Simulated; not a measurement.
**PbO-type ThN**

Method: PBE, scalar-relativistic; no spin polarisation; PAW, 420 eV, Γ-centred 8×8×6 mesh, 0.05 eV Gaussian smearing; PAW files: the program's generated set soft_2.

```
Th N
1.0
     4.16154    0.00000    0.00000
     0.00000    4.16154    0.00000
     0.00000    0.00000    5.95801
Th N
2 2
Direct
  0.50000 0.00000 0.18399
  0.00000 0.50000 0.81601
  0.00000 0.00000 0.00000
  0.50000 0.50000 0.00000
```

The start was a prototype's sites filled with these elements. The Crystallography Open Database lists the compound in space group Fm-3m (rock salt), so this is a trial structure.

The cell is relaxed to zero pressure at this level.

The cell has space group P4/nmm (read at 0.01 Å). In it the stress is -0.01, -0.01, 0.01, 0.00, 0.00, 0.00 GPa and the largest force component 0.000 eV/Å. Each change below starts from this cell, without further relaxation. Stress is in GPa, positive in compression, in the order xx, yy, zz, yz, xz, xy; energies are counted from the cell above and are free energies with the smearing's entropy, which match forces and stress in a metal.

Task: What happens when atom 4 (N) is moved by 0.12 Å along x?

Result: The energy changes by 66.2 meV per cell, and the force on it along the shift is -1.121 eV/Å (−F/u = 9.35 eV/Å²). Stress: 0.50, 0.18, 0.17, 0.00, -0.07, 0.00.
```
atom  Fx (eV/Å)     Fy      Fz
 Th1      0.344  0.000  -0.035
 Th2      0.403  0.000  -0.128
  N3      0.374  0.000   0.024
  N4     -1.121  0.000   0.140
```
In a harmonic crystal the energy would rise by −½F·u = ½ × 9.35 × 0.12² eV = 67.3 meV, which matches.

Task: What happens when atom 1 (Th) is moved by 0.02 Å along y?

Result: The energy changes by 1.8 meV per cell, and the force on it along the shift is -0.176 eV/Å (−F/u = 8.82 eV/Å²). Stress: 0.00, 0.01, 0.02, -0.36, 0.00, 0.00.
| atom | Fx (eV/Å) | Fy | Fz |
| --- | --- | --- | --- |
| Th1 | 0.000 | -0.176 | 0.005 |
| Th2 | 0.000 | 0.057 | -0.001 |
| N3 | 0.000 | 0.058 | -0.001 |
| N4 | 0.000 | 0.061 | -0.003 |
In a harmonic crystal the energy would rise by −½F·u = ½ × 8.82 × 0.02² eV = 1.8 meV, which matches.

Task: A single strain component, atoms carried along, gave the stress -0.01, -0.01, 0.01, 0.00, 0.00, -0.77. Which component, and about how large?

Result: An engineering strain of 1 % in xy; the energy changes by 2.4 meV per cell.

Task: What stress follows from an engineering strain of -1 % in yy, atoms carried along?

Result: 0.78, 2.13, 0.83, 0.00, 0.00, 0.00 GPa; the energy changes by 6.8 meV per cell.
```
atom  Fx (eV/Å)     Fy      Fz
 Th1      0.000  0.000   0.220
 Th2      0.000  0.000  -0.220
  N3      0.000  0.000   0.057
  N4      0.000  0.000  -0.057
```
The change of the stress over the strain gives a clamped-atom stiffness of about 214 GPa for this component, a secant value that lies under the elastic constant in tension and over it in compression, by several per cent for each per cent of strain.
In a harmonic crystal the energy would rise by V(½Cε² − σ₀ε), with σ₀ the stress of the unstrained cell, = 6.9 meV, which matches.

Task: All atoms and the cell are disturbed at random:
```
CELL_PARAMETERS angstrom
4.08752 0.00433 -0.01604
0.00433 4.21100 0.01010
-0.02296 0.01446 5.98221
ATOMIC_POSITIONS crystal
Th 0.49880 0.00260 0.18925
Th 0.99604 0.48792 0.81925
N 0.00140 0.00906 0.99011
N 0.50375 0.50042 0.00139
```
Give the energy change, the stress and the forces.

Result: 73.1 meV per cell; stress 1.71, -0.74, -0.09, -1.39, 0.04, -0.21 GPa.
| atom | Fx (eV/Å) | Fy | Fz |
| --- | --- | --- | --- |
| Th1 | 0.141 | -0.168 | -0.508 |
| Th2 | 0.136 | 0.743 | -0.503 |
| N3 | -0.053 | -0.565 | 0.535 |
| N4 | -0.224 | -0.009 | 0.477 |

Task: All atoms and the cell are disturbed at random:
```
CELL_PARAMETERS angstrom
4.14781 0.02982 0.02776
0.02982 4.17883 -0.04678
0.03974 -0.06697 6.12665
ATOMIC_POSITIONS crystal
Th 0.48349 0.02763 0.15535
Th 0.00963 0.53045 0.80084
N 0.02517 0.97361 0.05247
N 0.48172 0.46832 0.99134
```
Give the energy change, the stress and the forces.

Result: 1347.5 meV per cell; stress 10.81, 4.25, 0.29, -1.51, 2.62, -0.04 GPa.
```
atom  Fx (eV/Å)      Fy      Fz
 Th1      2.876  -1.645   3.827
 Th2     -0.141  -0.519   1.292
  N3     -3.318  -0.314  -3.210
  N4      0.584   2.477  -1.909
```

Spin–orbit coupling, which matters for such heavy elements, is left out.

Time and hardware: 7 timed runs behind this (PBE single point; inputs of 4 atoms) took 6.9 to 41 s of wall time each (median 22 s), on 2 threads of Arm Neoverse V1. Launch command: `dft run input.yaml --threads 2 --pin off --max-ram 3072MiB --backend cpu --events-out ev --progress --plain --runs-dir out`. The hosts were shared, so the times are rough. The program was a development build.
